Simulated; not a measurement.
Below is a relaxed structure of Nb₂SiN₂. The cell was found from a structure generator's guess, not taken from experiment.

Theory: DFT PBE, scalar-relativistic, plane waves, PAW. Cutoff 420 eV, Γ-centred mesh, Gaussian smearing, no spin polarisation.

```
CELL_PARAMETERS angstrom
1.78527 1.03073 6.26930
-1.78527 1.03073 6.26930
0.00000 -2.06146 6.26930
ATOMIC_POSITIONS crystal
Nb 0.08417 0.08417 0.08417
Nb 0.91583 0.91583 0.91583
Si 0.50000 0.50000 0.50000
N 0.60431 0.60431 0.60431
N 0.39569 0.39569 0.39569
```

The zero of energy is the elements' standard structures at the same level (N₂ as a molecule); no fitted shifts are applied.

(1) Find its symmetry and describe it.

(2) What is its formation energy per atom?

(3) Is it a metal?

Results:

(1) R-3m (No. 166). Conventional cell: a = 3.571 Å, c = 18.808 Å. Around Nb lie 3 N at 2.10 Å and 3 Si at 2.58 Å; Si is surrounded by 2 N at 1.96 Å and 6 Nb at 2.58 Å; around N lie 1 Si at 1.96 Å and 3 Nb at 2.10 Å.

(2) −0.18 eV/atom.

(3) Yes, bands cross the Fermi level on the 12×12×12 mesh.

The last run used a 12×12×12 mesh for its 5-atom cell and Gaussian smearing of 0.10 eV. The cell is a metal run without spin; a magnetic state may lie lower. A structure relaxed within its symmetry needn't be a true minimum. Another cell of Nb2SiN2 relaxed alike, in P-3m1, lies 0.32 eV/atom lower, so this cell isn't the stable form at this level.

Wall-clock times with 5 atoms in the input, where recorded: PBE single point (2 runs), 2.5 to 13 s each; PBE cell relaxation (3 runs), 43 to 95 s each. They ran on one thread of Arm Neoverse V2. The times give a sense of scale, and aren't a controlled comparison. The hosts were shared, so the times are rough. The program was a development build.
